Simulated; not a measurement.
**Kick test of a cell of Mo₂C**

It was reached by relaxing an invented guess, and it needn't be the stable form of this composition.

Computed with DFT PBE, scalar-relativistic, plane waves, PAW. Settings: cutoff 420 eV, Γ-centred mesh 16×16×16 on the computed 3-atom cell, Gaussian smearing of 0.10 eV; no spin polarisation.

The cell below (3 atoms, space group Fm-3m (No. 225)) is relaxed within its symmetry.

```xyz
3
Lattice="0.0000 2.6690 2.6690 2.6690 0.0000 2.6690 2.6690 2.6690 0.0000" Properties=species:S:1:pos:R:3 pbc="T T T"
Mo    1.3345    1.3345    1.3345
Mo    4.0035    4.0035    4.0035
C     0.0000    0.0000    0.0000
```

For the test a repeat of it with 6 atoms (edges 3.77, 3.77, 6.54 Å) was strained at random (σ = 1.5 % a component), the atoms were moved at random (σ = 0.10 Å), and all was relaxed again on a coarse 6×6×6 mesh (in the run’s order of axes) with 0.20 eV smearing, with no symmetry imposed.

Question: What happens?

Answer: It doesn't return. The energy falls by 644 meV/atom on that mesh, the volume changes by -1.6 %, and the end has space group Cm (No. 8) at a loose tolerance. Relaxed again on a 12×12×8 mesh with 0.10 eV smearing, the new structure lies 652 meV/atom below the first (mesh in the axes of the run's cell; the cell below is made exact in the group named). Space group Cm (No. 8), monoclinic, a = 10.940 Å, b = 3.022 Å, c = 4.589 Å, β = 99.7°. Mo on its first site is surrounded by 1 C at 2.11 Å, 1 C at 2.25 Å, 1 C at 2.64 Å and 11 Mo at 2.78–3.04 Å; around Mo on its second site lie 2 C at 2.07 Å, 1 C at 2.23 Å and 11 Mo at 2.85–3.04 Å; around Mo on its third site lie 4 C at 2.14–2.26 Å and 11 Mo at 2.86–3.06 Å; around C on its first site lie 6 Mo at 2.18–2.26 Å; 2 more sites not described.

```cif
data_structure
_symmetry_space_group_name_H-M 'Cm'
_symmetry_Int_Tables_number 8
_cell_length_a 10.9403
_cell_length_b 3.0224
_cell_length_c 4.5886
_cell_angle_alpha 90.000
_cell_angle_beta 99.671
_cell_angle_gamma 90.000
_cell_volume 149.57
loop_
_atom_site_label
_atom_site_type_symbol
_atom_site_symmetry_multiplicity
_atom_site_Wyckoff_symbol
_atom_site_fract_x
_atom_site_fract_y
_atom_site_fract_z
_atom_site_occupancy
Mo1 Mo 2 a 0.12176 0.00000 0.33359 1
Mo2 Mo 2 a 0.37665 0.00000 0.23535 1
Mo3 Mo 2 a 0.04588 0.50000 0.80030 1
Mo4 Mo 2 a 0.29889 0.50000 0.69830 1
C1 C 2 a 0.20011 0.00000 0.91082 1
C2 C 2 a 0.45667 0.50000 0.02164 1
```

Wall-clock times, where recorded: PBE single point (6 atoms), 2.2 s; PBE cell relaxation (3 runs, 3 to 6 atoms), 6.2 s to 5.6 min each. They ran on one thread of Intel Xeon 6975P-C (Granite Rapids). Launch command: `dft run input.yaml --threads 1 --pin off --max-ram 2560MiB --backend cpu --events-out ev --progress --plain --runs-dir out`. The times give a sense of scale, and aren't a controlled comparison. The hosts were shared, and the program was a development build.
